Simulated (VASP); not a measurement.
A run of VASP 6.6.1 is set up as follows.

POSCAR

```
GeSe
1.0
    0.0000000000      2.8108905636      2.8108905636
    2.8108905636      0.0000000000      2.8108905636
    2.8108905636      2.8108905636      0.0000000000
Ge Se
1 1
Direct
    0.0000000000      0.0000000000      0.0000000000
    0.5000000000      0.5000000000      0.5000000000
```

Contents of INCAR.step1:

```
PREC = Accurate
ENCUT = 520
EDIFF = 1E-5
ISMEAR = -1
SIGMA = 0.02
LREAL = F
LASPH = T
NELM = 100
ALGO = Normal
ISIF = 2
LWAVE = T
GGA = PE
NBANDS = 17
```

INCAR.step2

```
PREC = Accurate
ENCUT = 520
EDIFF = 1E-7
ISMEAR = -1
SIGMA = 0.02
LREAL = F
LASPH = T
NELM = 100
ALGO = Normal
ISIF = 2
LWAVE = F
LCHARG = T
GGA = PE
LHFCALC = T
HFSCREEN = 0.2079
PRECFOCK = Normal
LELF = T
LVHAR = T
ISTART = 1
NBANDS = 17
```

KPOINTS

```
Automatic mesh
0
Gamma
  4 4 4
```

Potentials or basis: VASP PAW PBE potentials, release 64 (Ge_d, Se).

Command:

```bash
$ cat potpaw_PBE.64/Ge_d/POTCAR potpaw_PBE.64/Se/POTCAR > POTCAR
$ cp INCAR.step1 INCAR
$ mpirun -np 1 vasp_std > vasp.out
$ cp INCAR.step2 INCAR
$ mpirun -np 1 vasp_std > vasp.out
```

**Question.** Predict the band gap on the k mesh.

**Answer.** 0.18 eV, direct.

**Question.** Predict the pressure.

**Answer.** 0.0 GPa.

Caveat: the k mesh is coarse (spacing up to 0.48 Å⁻¹), so the values aren't converged, least of all with exact exchange; the PAW data sets were made with another functional, which shifts forces and pressure a little. A k mesh can miss the band edges.

The HSE06 single point behind this (2 atoms in its input) took 8.8 min on one MPI rank of Intel Xeon Platinum 8488C (Sapphire Rapids). The host was shared, so the time is rough.
